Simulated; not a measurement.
Structure: B₃As₂N as one 6-atom ordering (P3m1) on the zincblende lattice, at its r2SCAN minimum. It is trigonal, P3m1 (No. 156); conventional cell a = 3.172 Å, c = 7.694 Å, 11.18 Å³ an atom. Around N lie 4 B at 1.56–1.90 Å; around As lie 4 B at 1.98–2.04 Å; around As lie 4 B at 1.99–2.05 Å; around B lie 3 N at 1.90 Å and 1 As at 2.04 Å; around B lie 4 As at 1.98–2.05 Å; around B lie 1 N at 1.56 Å and 3 As at 1.99 Å.

```cif
data_structure
_symmetry_space_group_name_H-M 'P3m1'
_symmetry_Int_Tables_number 156
_cell_length_a 3.1723
_cell_length_b 3.1723
_cell_length_c 7.6938
_cell_angle_alpha 90.000
_cell_angle_beta 90.000
_cell_angle_gamma 120.000
_cell_volume 67.05
loop_
_atom_site_label
_atom_site_type_symbol
_atom_site_symmetry_multiplicity
_atom_site_Wyckoff_symbol
_atom_site_fract_x
_atom_site_fract_y
_atom_site_fract_z
_atom_site_occupancy
N1 N 1 a 0.00000 0.00000 0.98900 1
As1 As 1 b 0.33333 0.66667 0.32050 1
As2 As 1 c 0.66667 0.33333 0.68298 1
B1 B 1 b 0.33333 0.66667 0.05493 1
B2 B 1 c 0.66667 0.33333 0.41682 1
B3 B 1 a 0.00000 0.00000 0.78576 1
```

The questions ask for values computed with a PAW code on this geometry. No magnetic order and no zero-point or thermal motion; the cell was built from a prototype and may be hypothetical.

Given (12×12×4 mesh): With PBE the bands overlap by 0.15 eV (counted from 1, band 22 peaks at Γ and band 23 bottoms out at K–Γ (0.90 of the way from K)): no gap.

Q: Estimate the gap with PBE+SOC on 12×12×4.

A: With PBE+SOC the bands overlap by 0.07 eV (counted from 1, band 44 peaks at Γ and band 45 bottoms out at K–Γ (0.90 of the way from K)): no gap.

Q: Estimate the gap with HSE06 on 6×6×2.

A: With HSE06 the gap is 0.36 eV and direct, at Γ.

Q: Roughly how does the cost of the HSE06 run (6×6×2) compare with r2SCAN's (12×12×4)?

A: About 4 times as much (2.4 core-minutes against 40 core-seconds, on 4 threads of Arm Neoverse V2, on a shared host).

Only the levels marked +SOC include spin-orbit coupling.

Overlapping bands make a metal at that level, for which these meshes are coarse; small forces, stresses and energy differences are uncertain. A small overlap in a semilocal functional can be an artefact that a hybrid or GW lifts.

Where an edge lies off the special points, it is a point of the mesh or the k point where a search put PBE's edge or least direct gap, reused for the other functionals, whose own edges may lie a little apart; PBE's own value is read along its path and can be a few hundredths of an eV high.

The meshes of the hybrids are coarse, so their gaps aren't converged to the digits shown.
